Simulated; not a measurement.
The cell is a free-standing Janus 2H monolayer of SnClI; cell and atoms were relaxed with r2SCAN. The sheet's in-plane cell has a = 4.226 Å, b = 4.226 Å (γ = 120.0°), and its outermost atoms lie 3.69 Å apart along the normal. Sn is surrounded by 3 Cl at 2.92 Å and 3 I at 3.21 Å; Cl is surrounded by 3 Sn at 2.92 Å; I is surrounded by 3 Sn at 3.21 Å.

```cif
data_structure
_symmetry_space_group_name_H-M 'P 1'
_symmetry_Int_Tables_number 1
_cell_length_a 4.2260
_cell_length_b 4.2260
_cell_length_c 30.4592
_cell_angle_alpha 90.000
_cell_angle_beta 90.000
_cell_angle_gamma 120.000
_cell_volume 471.08
loop_
_atom_site_label
_atom_site_type_symbol
_atom_site_fract_x
_atom_site_fract_y
_atom_site_fract_z
_atom_site_occupancy
Sn1 Sn 0.33333 0.66667 0.30069 1
Cl1 Cl 0.66667 0.33333 0.35337 1
I1 I 0.66667 0.33333 0.23237 1
```
The sheet repeats along a and b alone.

3 runs of the program on this cell differ in the functional (and in the settings that go with it). Levels are in eV from each run's valence top; v1 is the last filled band, c1 the first empty one.

Run A, mean stress +0.4 N/m (compression positive):
```
point     v4     v3     v2     v1    c1    c2
    Γ  -1.58  -0.56  -0.24  -0.24  3.01  3.75
    M  -2.35  -1.02  -0.86  -0.50  2.52  3.80
    K  -2.69  -1.88  -0.82  -0.19  2.53  4.34
```

Run B, mean stress 0.0 N/m (compression positive):
```
point     v4     v3     v2     v1    c1    c2
    Γ  -1.74  -0.56  -0.34  -0.34  3.41  3.99
    M  -2.54  -1.14  -0.98  -0.52  2.73  4.12
    K  -2.85  -2.03  -0.96  -0.19  2.72  4.68
```

Run C, mean stress +0.1 N/m (compression positive):
```
point     v4     v3     v2     v1    c1    c2
    Γ  -1.98  -0.59  -0.34  -0.34  4.47  5.25
    M  -2.83  -1.29  -1.05  -0.57  3.88  5.28
    K  -3.12  -2.21  -1.07  -0.22  3.89  5.91
```

**Question.** Match the runs to PBE, r2SCAN, PBE0.

**Answer.** A is PBE, B is r2SCAN, C is PBE0. In order of the gap: PBE 2.52, r2SCAN 2.72, PBE0 3.88 eV.

Note: simulated data, non-magnetic, for a generated structure that need not be the stable one.

No spin-orbit coupling is included; it can move band edges with weight on the heavy atoms by tenths of an eV.

The program warns that its thresholds are loose for a hybrid's stress.

The meshes of the hybrids are coarse, so their gaps aren't converged to the digits shown.

Wall time of the runs with 3 atoms in the input: PBE band structure, 10 s; r2SCAN single point, 17 s; r2SCAN relaxation, 38 s; PBE relaxation, 48 s; PBE0 single point, 3.7 min. They ran on 4 threads of Arm Neoverse V2. Launch command: `dft run input.yaml --threads 4 --pin off --max-ram 5529MiB --backend cpu --events-out ev --progress --plain --runs-dir out`. This isn't a like-for-like benchmark. The hosts were shared with other jobs. The program was a development build.
